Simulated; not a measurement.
Computed with DFT PBE, scalar-relativistic, plane waves, PAW. Settings: cutoff 420 eV, Γ-centred meshes spaced at most about 0.3 Å⁻¹, and about 0.25 Å⁻¹ or finer for metals (2π included), Gaussian smearing. No spin polarisation.

Temperature and zero-point effects are left out.

Problem. Order these relaxed structures of TaSb₄Au by energy, lowest first, with the energy over the lowest of them.
A. Space group P4/mmm (No. 123), tetragonal, a = 5.236 Å, c = 8.272 Å. Around Ta lie 6 Sb at 2.62–2.74 Å; around Sb on a site of symmetry 4mm lie 1 Ta at 2.74 Å, 1 Sb at 2.79 Å, 4 Sb at 3.79 Å and 4 Au at 3.96 Å; Sb on a site of symmetry mmm is surrounded by 2 Ta at 2.62 Å; Au is surrounded by 8 Sb at 3.96 Å (long contacts).
B. Space group F-43m (No. 216), cubic, a = 8.487 Å. Around Ta lie 12 Sb at 3.52 Å and 4 Au at 3.68 Å; Sb is surrounded by 6 Sb at 2.99–3.01 Å, 3 Ta at 3.52 Å and 3 Au at 3.52 Å; Au is surrounded by 12 Sb at 3.52 Å and 4 Ta at 3.68 Å.

Solution. A (0 meV/atom), B (111 meV/atom). Counting Sb atoms around Au and Ta (those within 1.25 times the shortest such distance or 1.15 times the sum of covalent radii; a plus sign parts nearer from farther groups; the shortest distance is added where it is long for a bond): A has Ta 6, Au 8+8 from 4.0 Å; B has Ta 12, Au 12 from 3.5 Å. A holds Sb–Sb pairs (shortest 2.79 Å); B holds Sb–Sb bonds in all directions (shortest 2.99 Å). Both come from invented guesses. The lowest form computed isn't among them: it has space group I422 (No. 97), 23.3 Å³/atom and lies 0.77 eV/atom below the best shown. Even the lowest of the cells shown lies +0.81 eV/atom against the elements.

These runs have no spin–orbit coupling, which can matter for Au, Sb and Ta. Cells relaxed within their symmetry can be saddle points. Some candidate types were left out of the draw beforehand, so a known form may be missing.
